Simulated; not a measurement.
An input:

```yaml
crystal:
  lattice:
    - [0.0, 2.549908206, 2.549908206]
    - [2.549908206, 0.0, 2.549908206]
    - [2.549908206, 2.549908206, 0.0]
  atoms:
    - { symbol: Cr, position: [0.125, 0.125, 0.125] }
    - { symbol: Cr, position: [0.875, 0.875, 0.875] }
hamiltonian:
  xc: pbe
  pseudopotentials:
    kind: paw
    paw:
      Cr: "pseudopotentials/Cr.paw"
basis:
  ecutwfc: 420
  fft_grid_basis: typed
kpoints:
  mp_grid: { grid: [17, 17, 17], shift: [0, 0, 0] }
magnetization:
  spin_polarized: false
scf:
  occupations: { method: fermi_dirac, width: 0.1 }
```

Terminal output

```
Engine: dft, x86_64-unknown-linux-gnu
Pseudopotentials: kind: paw
Pseudopotential: Cr, paw, valence charge 14, recommended cutoff 420 eV (normal) 
Functional definition: PBE
  parameter kappa = 0.804
  parameter beta = 0.06672455060314922
  exchange = pbe_x(kappa = kappa, mu = beta*pi^2/3)
  correlation = pbe_c(beta = beta)
Crystal: 2 atoms, lattice volume = 33.159 Å³
Basis set: ecut = 420 eV, 645 PW (Γ)
Bands: 18, of which v1, the nominal top of the filled ones, is band 14 counted from 1 (13 counted from 0)
Symmetry: 48 space group operations
Space group: Fd-3m (ITA 227), of the structure as read, at distance tolerance 3.2e-5 Å
k-points: 165 of 4913
Non-local potential: Cr, projectors of the file, l = 0: 3, l = 1: 2, l = 2: 3, l = 3: 1
PAW form: soft (Blöchl's): semilocal exchange-correlation on the pseudo side does not see the compensation charge
PAW one-centre angular grid: Cr, 590 points (default); XC on 64 Gauss nodes
Initial density: superposition of atomic densities (neutral atoms: chi_scale 0, normalization atom), corrected by the library's trained network
Initial wavefunctions: pseudopotential atomic-orbital guess
Functional: x = pbe(κ = 0.804, μ = 0.2195149727645171), c = pbe(β = 0.06672455060314922)
SCF iter   1: F=—  HF=-6751.204414 eV  |F-HF|=—  |Δ(HF+E_count)|=         —  Δρ=6.22e-3  dr2=7.02e-3  ethr=1.77e-3  ⟨swp⟩=3.1  Hψ=11340  notcnv=0
SCF iter   2: F=—  HF=-6751.205891 eV  |F-HF|=—  |Δ(HF+E_count)|=   1.48e-3  Δρ=3.36e-3  dr2=1.97e-3  ethr=2.51e-5  ⟨swp⟩=1.5  Hψ=4552  notcnv=0
SCF iter   3: F=—  HF=-6751.206645 eV  |F-HF|=—  |Δ(HF+E_count)|=   7.54e-4  Δρ=8.80e-4  dr2=1.80e-4  ethr=7.02e-6  ⟨swp⟩=1.0  Hψ=2970  notcnv=0
SCF iter   4: F=—  HF=-6751.206674 eV  |F-HF|=—  |Δ(HF+E_count)|=   2.92e-5  Δρ=2.97e-4  dr2=4.20e-5  ethr=6.44e-7  ⟨swp⟩=3.0  Hψ=5727  notcnv=0
SCF iter   5: F=—  HF=-6751.206669 eV  |F-HF|=—  |Δ(HF+E_count)|=   5.07e-6  Δρ=6.61e-5  dr2=1.52e-6  ethr=1.50e-7  ⟨swp⟩=2.0  Hψ=3784  notcnv=0
SCF iter   6: F=-6751.206670 eV  HF=-6751.206669 eV  |F-HF|=4.53e-8  |Δ(HF+E_count)|=   3.39e-7  Δρ=2.00e-5  dr2=9.75e-8  ethr=3.57e-10  ⟨swp⟩=1.1  Hψ=7563  notcnv=0
SCF 1 converged in 6 iterations: F = -6751.206670 eV  dr2 = 9.75e-8
SCF converged after 6 iterations
Free energy (F): -6751.206670 eV
Harris-Foulkes:  -6751.206669 eV  (|F-HF|=4.53e-8)
Internal energy: -6751.071051 eV  (E = F + TS)
E sigma→0 (E₀):  -6751.138860 eV
Entropy (-TS):   -0.135619 eV (-67.809 meV/atom)
Fermi energy:    12.115082 eV
--- Per-component energies (eV) ---
  E_band       = -467.539615
  E_kinetic    = 690.723595
  E_local      = -3428.690369  (includes V_loc(G=0)·N_el)
  E_nonlocal   = 169.078678
  E_hartree    = 1474.432683
  E_xc         = -276.343753
  E_vxc        = -352.295344  (∫ρ·V_xc dr)
  E_paw        = -2399.121450  (= ΣΔE_a)
  E_vpaw       = -495.224004  (= ΣTr[D̂ρ^β])
  E_aug_tail   = 0.000898  (compensation charges beyond the density's cutoff)
  E_ewald      = -2981.151332
  E_smearing   = -0.135619  (= −TS)
  E_closure    = 0.000000  (closes the sum)
  Σ components = -6751.206670   (vs F -6751.206670, Δ=0.00e0)
```

Command:

```sh
dft run input.yaml --threads 1 --pin off --max-ram 3584MiB --backend cpu --events-out ev --progress --plain --runs-dir out
```

On 1 thread of Intel(R) Xeon(R) Platinum 8259CL CPU @ 2.50GHz (Skylake/Cascade Lake) (shared host) this took about 6 s of wall time and 5.3 s of CPU time.
